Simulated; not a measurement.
Theory: DFT PBE, scalar-relativistic, plane waves, PAW. Settings: cutoff 420 eV, Γ-centred meshes spaced at most about 0.3 Å⁻¹, and about 0.25 Å⁻¹ or finer for metals (2π included), Gaussian smearing. No spin polarisation.

Temperature and zero-point effects are left out.

Two forms of MgBe3S were relaxed alike.

A.

```yaml
crystal:
  lattice:
    - [4.17764, 0.00000, 0.00000]
    - [0.00000, 4.17764, 0.00000]
    - [0.00000, 0.00000, 4.17764]
  atoms:
    - { symbol: Mg, position: [0.50000, 0.50000, 0.50000] }
    - { symbol: Be, position: [0.00000, 0.00000, 0.50000] }
    - { symbol: Be, position: [0.50000, 0.00000, 0.00000] }
    - { symbol: Be, position: [0.00000, 0.50000, 0.00000] }
    - { symbol: S, position: [0.00000, 0.00000, 0.00000] }
```

B.

```yaml
crystal:
  lattice:
    - [4.54746, 0.00000, 0.00000]
    - [0.00000, 4.54746, 0.00000]
    - [0.00000, 0.00000, 4.54746]
  atoms:
    - { symbol: Mg, position: [0.50000, 0.50000, 0.50000] }
    - { symbol: Be, position: [0.00000, 0.50000, 0.50000] }
    - { symbol: Be, position: [0.50000, 0.00000, 0.50000] }
    - { symbol: Be, position: [0.50000, 0.50000, 0.00000] }
    - { symbol: S, position: [0.00000, 0.00000, 0.00000] }
```

Question: Which arrangement of the elements on these sites is preferred, and by what margin?

Answer: A is lower, by 0.99 eV/atom. The two share one framework of sites and differ in which element sits where. A has the antiperovskite type, space group Pm-3m (No. 221), 14.6 Å³/atom and no gap on its mesh; B has the antiperovskite type, space group Pm-3m (No. 221), 18.8 Å³/atom and no gap. Counting Be or Mg atoms around S (for each partner element, those within 1.25 times its shortest distance or 1.15 times the sum of covalent radii, where it is the nearest in units of that sum or under 1.3; the shortest distance is added where it is long for a bond), A has S 6 and B has S 12 from 3.2 Å. The denser one is the lower, and pressure would at first widen the difference. Even the lower one lies +0.66 eV/atom against the reference forms of the elements (uncorrected), so neither is stable at this level. In A, Mg is surrounded by 12 Be at 2.95 Å; Be is surrounded by 2 S at 2.09 Å, 4 Mg at 2.95 Å and 8 Be at 2.95 Å; S has 6 Be at 2.09 Å. In B, Mg is surrounded by 6 Be at 2.27 Å; Be is surrounded by 2 Mg at 2.27 Å, 4 S at 3.22 Å and 8 Be at 3.22 Å; around S lie 12 Be at 3.22 Å (long contacts). Both come from invented guesses. The lowest form computed isn't among them: it has space group P31m (No. 157), 16.2 Å³/atom and lies 0.62 eV/atom below the best shown.
